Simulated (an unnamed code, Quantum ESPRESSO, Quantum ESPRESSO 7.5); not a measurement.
# Band offsets of the BeTe/Ge(110) superlattice, 5 + 5 layers, a = 5.596 Å

How do the band edges meet in the BeTe/Ge(110) superlattice, 5 + 5 layers, a = 5.596 Å?

Main program and level: Quantum ESPRESSO 7.5; plane-wave DFT, LDA, GBRV ultrasoft pseudopotentials (cross-check by the unnamed code with PAW datasets).

This is a report of a sequence of runs, with most program output left out.

### Step 1. Starting point

The cell holds 20 atoms: 5 Be, 5 Te and 10 Ge. Cell: a = 5.596 Å, b = 3.957 Å, c = 19.785 Å, α = 90.0°, β = 90.0°, γ = 90.0°. Regions: BeTe, 10 atoms (5 Be and 5 Te); Ge, 10 atoms (10 Ge). The structure's axis is c.

### Step 2. The superlattice in the unnamed code, atoms held

The atoms stay on the ideal cubic sites, so that each half of the superlattice is the very crystal whose bulk edges are computed below.

Contents of input.yaml:

```yaml
crystal:
  lattice:
    - [5.596, 0.0, 0.0]
    - [0.0, 3.9569695475, 0.0]
    - [0.0, 0.0, 19.7848477376]
  atoms:
    - { symbol: Be, position: [0.0, 0.0, 0.0] }
    - { symbol: Te, position: [0.25, 0.5, 0.0] }
    - { symbol: Be, position: [0.5, 0.5, 0.1] }
    - { symbol: Te, position: [0.75, 0.0, 0.1] }
    - { symbol: Be, position: [0.0, 0.0, 0.2] }
    - { symbol: Te, position: [0.25, 0.5, 0.2] }
    - { symbol: Be, position: [0.5, 0.5, 0.3] }
    - { symbol: Te, position: [0.75, 0.0, 0.3] }
    - { symbol: Be, position: [0.0, 0.0, 0.4] }
    - { symbol: Te, position: [0.25, 0.5, 0.4] }
    - { symbol: Ge, position: [0.5, 0.5, 0.5] }
    - { symbol: Ge, position: [0.75, 0.0, 0.5] }
    - { symbol: Ge, position: [0.0, 0.0, 0.6] }
    - { symbol: Ge, position: [0.25, 0.5, 0.6] }
    - { symbol: Ge, position: [0.5, 0.5, 0.7] }
    - { symbol: Ge, position: [0.75, 0.0, 0.7] }
    - { symbol: Ge, position: [0.0, 0.0, 0.8] }
    - { symbol: Ge, position: [0.25, 0.5, 0.8] }
    - { symbol: Ge, position: [0.5, 0.5, 0.9] }
    - { symbol: Ge, position: [0.75, 0.0, 0.9] }
kpoints:
  mp_grid: { grid: [6, 8, 1] }
hamiltonian:
  xc: lda
scf:
  occupations: { method: fermi_dirac, width: 0.02 }
  convergence: { dr2_threshold: 1.0e-08 }
output:
  eigenvalues: true
  write_potential: true
  write_density: true
  volumetric_format: npy
checkpoint:
  write: relax.run
  compress: false
  write_wavefunctions: false
```

On the command line:

```
dft run input.yaml --threads 4 --pin off --max-ram 8192MiB --backend cpu --events-out ev --progress --plain --runs-dir out
```

The job ended after 40 s (4 threads of Arm Neoverse V2, shared host; peak memory 1.9 GiB; 2.6 min of CPU time).

Numbers from this step:

- free energy: -76736.0587 eV
- Fermi energy: 8.810 eV
- gap by band count: 0.4791 eV
- symmetry operations: 4

### Step 3. SCF with pw.x of bulk BeTe

Each bulk is run alone at the common lattice constant, to place its band edges against its own mean potential.

Level of this step: plane-wave DFT, LDA, GBRV ultrasoft pseudopotentials (Quantum ESPRESSO 7.5).

System of this step: BeTe, zinc blende at a = 5.596 Å. The structure is cubic, space group F-43m (No. 216). Conventional cell: a = 5.596 Å, b = 5.596 Å, c = 5.596 Å, α = 90.00°, β = 90.00°, γ = 90.00°. Nearest to Be lie 4 Te at 2.42 Å. Nearest to Te lie 4 Be at 2.42 Å. Farther neighbours and most contacts between anions are not listed.

Contents of a.in:

```
&control
  prefix = 'a'
  outdir = './out'
  pseudo_dir = './pseudo'
  calculation = 'scf'
  tprnfor = .true.
/
&system
  ibrav = 0
  nat = 4
  ntyp = 2
  ecutwfc = 40
  ecutrho = 200
  occupations = 'smearing'
  smearing = 'fd'
  degauss = 0.002
/
&electrons
  conv_thr = 1e-07
  mixing_beta = 0.5
  electron_maxstep = 120
/
ATOMIC_SPECIES
  Be  9.0122  be_lda_v1.4.uspp.F.UPF
  Te  127.6000  te_lda_v1.uspp.F.UPF
CELL_PARAMETERS angstrom
  5.59600000000000 0.00000000000000 0.00000000000000
  0.00000000000000 3.95696954751992 0.00000000000000
  0.00000000000000 0.00000000000000 3.95696954751992
ATOMIC_POSITIONS crystal
  Be  0.000000000000 0.000000000000 0.000000000000
  Te  0.250000000000 0.500000000000 0.000000000000
  Be  0.500000000000 0.500000000000 0.500000000000
  Te  0.750000000000 0.000000000000 0.500000000000
K_POINTS automatic
  6 8 8 0 0 0
```

On the command line:

```
OMP_NUM_THREADS=1 mpirun -n 4 pw.x -nk 4 -in a.in > a.out
```

Read from the output:

- free energy: -1485.4064 eV
- Fermi energy: 6.618 eV

The run needed 7 iterations to bring the estimated error under 1e-07 Ry.

### Step 4. Bands along a path of bulk BeTe

A bands run reads the converged density and follows the path given under K_POINTS.

a.bands.in is the input of step 3 with these lines changed:

```diff
@@ -1,7 +1,6 @@
 &control
-  prefix = 'a'
+  prefix = 'a.bands'
   outdir = './out'
   pseudo_dir = './pseudo'
-  calculation = 'scf'
-  tprnfor = .true.
+  calculation = 'bands'
 /
@@ -16,2 +15,3 @@
   degauss = 0.002
+  nbnd = 18
 /
@@ -34,3 +34,9 @@
   Te  0.750000000000 0.000000000000 0.500000000000
-K_POINTS automatic
-  6 8 8 0 0 0
+K_POINTS crystal_b
+6
+  0.0000000000 0.0000000000 0.0000000000 20
+  1.0000000000 0.0000000000 0.0000000000 1
+  0.0000000000 0.0000000000 0.0000000000 20
+  0.5000000000 0.0000000000 0.5000000000 1
+  0.0000000000 0.0000000000 0.0000000000 20
+  0.0000000000 0.5000000000 0.5000000000 1
```

On the command line:

```
cp -r out/a.save out/a.bands.save
cp out/a.xml out/a.bands.xml
OMP_NUM_THREADS=1 mpirun -n 4 pw.x -nk 4 -in a.bands.in > a.bands.out
```

This step gave:

```
valence top, on the run's zero       : 5.388 eV
conduction bottom, on the run's zero : 7.179 eV
gap by band count                    : 1.791 eV
```

Band numbers count within the set of bands kept for display; the cell holds two formula units, so the X point along 001 folds onto the zone centre. The electronic bands at the labelled points (eV, zero at the Fermi level, which the smearing puts inside the gap; v1 is the highest filled band, c1 the lowest empty one):

| point | v4 | v3 | v2 | v1 | c1 | c2 | c3 | c4 |
| --- | --- | --- | --- | --- | --- | --- | --- | --- |
| L | -2.37 | -2.37 | -2.37 | -2.37 | 1.86 | 1.86 | 3.31 | 3.31 |
| halfway | -4.28 | -3.28 | -1.91 | -1.91 | 1.64 | 2.10 | 3.26 | 3.26 |
| Γ | -3.92 | -1.23 | -1.23 | -1.23 | 0.56 | 1.35 | 2.36 | 2.36 |
| halfway | -4.54 | -4.15 | -2.95 | -2.95 | 1.29 | 3.15 | 3.97 | 4.29 |
| X | -3.92 | -3.92 | -3.92 | -3.92 | 0.56 | 0.56 | 1.35 | 1.35 |

### Step 5. Electrostatic potential of bulk BeTe

plot_num = 11 writes the bare and Hartree potential, whose mean serves as the common reference.

Contents of a.pot.in:

```
&inputpp
  prefix = 'a'
  outdir = './out'
  filplot = 'a.pot.dat'
  plot_num = 11
/
```

On the command line:

```
OMP_NUM_THREADS=1 mpirun -n 4 pp.x -in a.pot.in > a.pot.out
```

Electrostatic potential energy of an electron; zero at the Fermi level, which the smearing puts inside the gap. Potential energy, planar mean against z:

z (Å), potential energy, planar mean (eV) and a bar from the least value:
```
     0.00       9.08 ##############################
     0.11       8.77 #############################
     0.22       7.88 ##########################
     0.33       6.56 ######################
     0.44       4.97 ##################
     0.55       3.29 #############
     0.66       1.68 ########
     0.77       0.37 ####
     0.88      -0.52 #
     0.99      -0.86 
     1.10      -0.52 #
     1.21       0.37 ####
     1.32       1.68 ########
     1.43       3.29 #############
     1.54       4.97 ##################
     1.65       6.56 ######################
     1.76       7.88 ##########################
     1.87       8.77 #############################
     1.98       9.08 ##############################
     2.09       8.77 #############################
     2.20       7.88 ##########################
     2.31       6.56 ######################
     2.42       4.97 ##################
     2.53       3.29 #############
     2.64       1.68 ########
     2.75       0.37 ####
     2.86      -0.52 #
     2.97      -0.86 
     3.08      -0.52 #
     3.19       0.37 ####
     3.30       1.68 ########
     3.41       3.29 #############
     3.52       4.97 ##################
     3.63       6.56 ######################
     3.74       7.88 ##########################
     3.85       8.77 #############################
```

### Step 6. Planar and running averages of bulk BeTe

average.x takes the planar mean and smooths it over a window of one repeat.

Contents of a.avg.in:

```
1
a.pot.dat
1.0
40
3
7.4775887283
```

On the command line:

```
OMP_NUM_THREADS=1 average.x < a.avg.in > a.avg.out
```

Numbers from this step:

- average.x's running mean over the crystal, on the run's own zero: 10.74 eV
- mean potential by an exact Fourier window over the crystal, on the run's own zero: 10.74 eV

Electrostatic potential energy of an electron; zero at the Fermi level, which the smearing puts inside the gap; window 3.9570 Å. The potential energy, running mean stays at 4.12 eV for z from 0 to 3.86 Å.

### Step 7. SCF with pw.x of bulk Ge

System of this step: Ge, diamond at a = 5.596 Å. Symmetry: Fd-3m, No. 227, cubic system. The conventional cell has a = 5.596 Å, b = 5.596 Å, c = 5.596 Å, α = 90.00°, β = 90.00°, γ = 90.00°. Nearest to Ge lie 4 Ge at 2.42 Å.

Contents of b.in:

```
&control
  prefix = 'b'
  outdir = './out'
  pseudo_dir = './pseudo'
  calculation = 'scf'
  tprnfor = .true.
/
&system
  ibrav = 0
  nat = 4
  ntyp = 1
  ecutwfc = 40
  ecutrho = 200
  occupations = 'smearing'
  smearing = 'fd'
  degauss = 0.002
/
&electrons
  conv_thr = 1e-07
  mixing_beta = 0.5
  electron_maxstep = 120
/
ATOMIC_SPECIES
  Ge  72.6300  ge_lda_v1.4.uspp.F.UPF
CELL_PARAMETERS angstrom
  5.59600000000000 0.00000000000000 0.00000000000000
  0.00000000000000 3.95696954751992 0.00000000000000
  0.00000000000000 0.00000000000000 3.95696954751992
ATOMIC_POSITIONS crystal
  Ge  0.000000000000 0.000000000000 0.000000000000
  Ge  0.250000000000 0.500000000000 0.000000000000
  Ge  0.500000000000 0.500000000000 0.500000000000
  Ge  0.750000000000 0.000000000000 0.500000000000
K_POINTS automatic
  6 8 8 0 0 0
```

On the command line:

```
OMP_NUM_THREADS=1 mpirun -n 4 pw.x -nk 4 -in b.in > b.out
```

Numbers from this step:

```
free energy             : -11596.6920 eV
energy at zero smearing : -11596.6918 eV
Fermi energy            : 8.651 eV
```

### Step 8. Bands along a path of bulk Ge

b.bands.in is the input of step 7 with these lines changed:

```diff
@@ -1,7 +1,6 @@
 &control
-  prefix = 'b'
+  prefix = 'b.bands'
   outdir = './out'
   pseudo_dir = './pseudo'
-  calculation = 'scf'
-  tprnfor = .true.
+  calculation = 'bands'
 /
@@ -16,2 +15,3 @@
   degauss = 0.002
+  nbnd = 36
 /
@@ -33,3 +33,9 @@
   Ge  0.750000000000 0.000000000000 0.500000000000
-K_POINTS automatic
-  6 8 8 0 0 0
+K_POINTS crystal_b
+6
+  0.0000000000 0.0000000000 0.0000000000 20
+  1.0000000000 0.0000000000 0.0000000000 1
+  0.0000000000 0.0000000000 0.0000000000 20
+  0.5000000000 0.0000000000 0.5000000000 1
+  0.0000000000 0.0000000000 0.0000000000 20
+  0.0000000000 0.5000000000 0.5000000000 1
```

On the command line:

```
cp -r out/b.save out/b.bands.save
cp out/b.xml out/b.bands.xml
OMP_NUM_THREADS=1 mpirun -n 4 pw.x -nk 4 -in b.bands.in > b.bands.out
```

Read from the output:

* valence top, on the run's zero: 8.590 eV
* conduction bottom, on the run's zero: 8.701 eV
* gap by band count: 0.1104 eV

Band numbers count within the set of bands kept for display; the cell holds two formula units, so the X point along 001 folds onto the zone centre. Electronic bands along the path, in eV, zero at the Fermi level; v1 is the highest filled band, c1 the lowest empty one:

| point | v4 | v3 | v2 | v1 | c1 | c2 | c3 | c4 |
| --- | --- | --- | --- | --- | --- | --- | --- | --- |
| L | -1.52 | -1.52 | -1.52 | -1.52 | 0.09 | 0.09 | 3.67 | 3.67 |
| halfway | -3.94 | -2.55 | -0.98 | -0.98 | 0.59 | 1.27 | 3.59 | 3.59 |
| Γ | -3.25 | -0.06 | -0.06 | -0.06 | 0.05 | 0.56 | 0.56 | 2.48 |
| halfway | -4.14 | -4.14 | -2.18 | -2.18 | 0.85 | 2.66 | 4.31 | 4.31 |
| X | -3.25 | -3.25 | -3.25 | -3.25 | 0.56 | 0.56 | 0.56 | 0.56 |

An edge by band count lies at the Fermi level or within reach of the smearing, so that band is partly filled.

### Step 9. Electrostatic potential of bulk Ge

Contents of b.pot.in:

```
&inputpp
  prefix = 'b'
  outdir = './out'
  filplot = 'b.pot.dat'
  plot_num = 11
/
```

On the command line:

```
OMP_NUM_THREADS=1 mpirun -n 4 pp.x -in b.pot.in > b.pot.out
```

### Step 10. Planar and running averages of bulk Ge

Contents of b.avg.in:

```
1
b.pot.dat
1.0
40
3
7.4775887283
```

On the command line:

```
OMP_NUM_THREADS=1 average.x < b.avg.in > b.avg.out
```

Read from the output:

```
average.x's running mean over the crystal, on the run's own zero                  : 4.242 eV
mean potential by an exact Fourier window over the crystal, on the run's own zero : 4.242 eV
```

### Step 11. Ground state of the superlattice

The superlattice gives the step of the mean potential between the two crystals; (110) layers are neutral, so no field builds up.

System of this step: BeTe/Ge(110) superlattice, 5 + 5 layers, a = 5.596 Å. The cell holds 20 atoms: 5 Be, 5 Te and 10 Ge. Cell: a = 5.596 Å, b = 3.957 Å, c = 19.785 Å, α = 90.0°, β = 90.0°, γ = 90.0°. Regions: BeTe, 10 atoms (5 Be and 5 Te); Ge, 10 atoms (10 Ge). The structure's axis is c.

Contents of ab.in:

```
&control
  prefix = 'ab'
  outdir = './out'
  pseudo_dir = './pseudo'
  calculation = 'scf'
  tprnfor = .true.
/
&system
  ibrav = 0
  nat = 20
  ntyp = 3
  ecutwfc = 40
  ecutrho = 200
  occupations = 'smearing'
  smearing = 'fd'
  degauss = 0.002
/
&electrons
  conv_thr = 1e-07
  mixing_beta = 0.5
  electron_maxstep = 120
/
ATOMIC_SPECIES
  Be  9.0122  be_lda_v1.4.uspp.F.UPF
  Te  127.6000  te_lda_v1.uspp.F.UPF
  Ge  72.6300  ge_lda_v1.4.uspp.F.UPF
CELL_PARAMETERS angstrom
  5.59600000000000 0.00000000000000 0.00000000000000
  0.00000000000000 3.95696954750000 0.00000000000000
  0.00000000000000 0.00000000000000 19.78484773760000
ATOMIC_POSITIONS crystal
  Be  0.000000000000 0.000000000000 0.000000000000
  Te  0.250000000000 0.500000000000 0.000000000000
  Be  0.500000000000 0.500000000000 0.100000000000
  Te  0.750000000000 0.000000000000 0.100000000000
  Be  0.000000000000 0.000000000000 0.200000000000
  Te  0.250000000000 0.500000000000 0.200000000000
  Be  0.500000000000 0.500000000000 0.300000000000
  Te  0.750000000000 0.000000000000 0.300000000000
  Be  0.000000000000 0.000000000000 0.400000000000
  Te  0.250000000000 0.500000000000 0.400000000000
  Ge  0.500000000000 0.500000000000 0.500000000000
  Ge  0.750000000000 0.000000000000 0.500000000000
  Ge  0.000000000000 0.000000000000 0.600000000000
  Ge  0.250000000000 0.500000000000 0.600000000000
  Ge  0.500000000000 0.500000000000 0.700000000000
  Ge  0.750000000000 0.000000000000 0.700000000000
  Ge  0.000000000000 0.000000000000 0.800000000000
  Ge  0.250000000000 0.500000000000 0.800000000000
  Ge  0.500000000000 0.500000000000 0.900000000000
  Ge  0.750000000000 0.000000000000 0.900000000000
K_POINTS automatic
  6 8 1 0 0 0
```

On the command line:

```
OMP_NUM_THREADS=1 mpirun -n 4 pw.x -nk 2 -in ab.in > ab.out
```

Numbers from this step:

| Property | Result |
| --- | --- |
| free energy | -32703.3683 eV |
| Fermi energy | 7.743 eV |

The run needed 11 iterations to bring the estimated error under 1e-07 Ry; the largest force on any atom, held or free, is 2.63 eV/Å.

### Step 12. Potential by pp.x of the superlattice

Contents of ab.pot.in:

```
&inputpp
  prefix = 'ab'
  outdir = './out'
  filplot = 'ab.pot.dat'
  plot_num = 11
/
```

On the command line:

```
OMP_NUM_THREADS=1 mpirun -n 4 pp.x -in ab.pot.in > ab.pot.out
```

Electrostatic potential energy in the ca plane at fractional y = 0.000, with atoms of Be and Te and Ge within 0.2 Å of it. With pseudopotentials it is smooth inside the atoms' cores, unlike the true potential.

Ten even steps from '0' (-39 eV) to '9' (78 eV), each cell a mean:
```
11232222221112322222211123323320000123223210
22225764222222257642222232211222101221112221
33249998333332499983333332000023222320000232
33269999333332699993333331000023333310000233
33249997333332499973333332000123333320000233
33324663233333246632333332211233333322112333
33332223333333322233333333323333333333233333
33333333333333333333333333333333333333333333
33333333333333333333333333333333333333333333
33333333333333333333333333333333333333333333
33333333333333333333333333333333333333333333
33333333333333333333333333333333333333333333
22333333332223333333322233333332112233333321
11233333321112333333211123333321000233333210
21233333321212333333212123333320000133333200
```
Columns run along c (16.0 Å, from fractional 0.00 to 0.81 of the cell; values clipped at the 3rd and 97th percentile), rows up along a (5.6 Å). Atoms in or near the plane, at fractional coordinates: Be at (0.00, 0.00), Te at (0.10, 0.75), Be at (0.20, 0.00), Te at (0.30, 0.75), Be at (0.40, 0.00), Ge at (0.50, 0.75), Ge at (0.60, 0.00), Ge at (0.70, 0.75), Ge at (0.80, 0.00).

### Step 13. Planar and running averages of the superlattice

Contents of ab.avg.in:

```
1
ab.pot.dat
1.0
200
3
7.4775887283
```

On the command line:

```
OMP_NUM_THREADS=1 average.x < ab.avg.in > ab.avg.out
```

This step gave:

```
average.x's running mean in the BeTe layers, on the run's own zero                  : 11.67 eV
slope of the running mean in the BeTe layers                                        : -4.22e-4 eV/Å
mean potential by an exact Fourier window in the BeTe layers, on the run's own zero : 11.67 eV
average.x's running mean in the Ge layers, on the run's own zero                    : 3.307 eV
slope of the running mean in the Ge layers                                          : 5.87e-4 eV/Å
mean potential by an exact Fourier window in the Ge layers, on the run's own zero   : 3.307 eV
```

Electrostatic potential energy of an electron; zero at the Fermi level; window 3.9570 Å. Potential energy, running mean against z:

z (Å), potential energy, running mean (eV) and a bar from the least value:
```
      0.0       1.85 ######################
      0.5       3.58 #############################
      1.0       3.97 ##############################
      1.5       3.94 ##############################
      2.0       3.92 ##############################
      2.5       3.92 ##############################
      3.0       3.92 ##############################
      3.5       3.93 ##############################
      4.0       3.93 ##############################
      4.5       3.93 ##############################
      5.0       3.92 ##############################
      5.5       3.92 ##############################
      6.0       3.92 ##############################
      6.5       3.94 ##############################
      7.0       3.97 ##############################
      7.5       3.36 ############################
      8.0       1.49 #####################
      8.5      -0.04 ################
      9.0      -0.24 ###############
      9.5      -0.88 #############
     10.0      -2.78 ######
     10.5      -4.27 #
     11.0      -4.47 
     11.5      -4.45 
     12.0      -4.44 
     12.5      -4.44 
     13.0      -4.44 
     13.5      -4.44 
     14.0      -4.44 
     14.5      -4.44 
     15.0      -4.43 
     15.5      -4.44 
     16.0      -4.44 
     16.5      -4.46 
     17.0      -4.45 
     17.5      -3.52 ###
     18.0      -1.55 ##########
     18.5      -0.31 ###############
     19.0      -0.22 ###############
     19.5       0.74 ###################
```

(Continued in part 2 of 2.)

[Logs are printed without paths, hosts, clocks, repeated set-up lines and the standing remarks that a program may print on its own settings, such as how far it seeks lower states.]

[Hosts, paths, dates, database ids (printed as entryN), source tags and the programs' standing remarks are cut or masked in the printed files.]

[Maps of the electrostatic potential energy from the unnamed code leave out the sawtooth potential of an applied field or a dipole correction, so their vacuum need not be flat; planar profiles and work functions include it.]
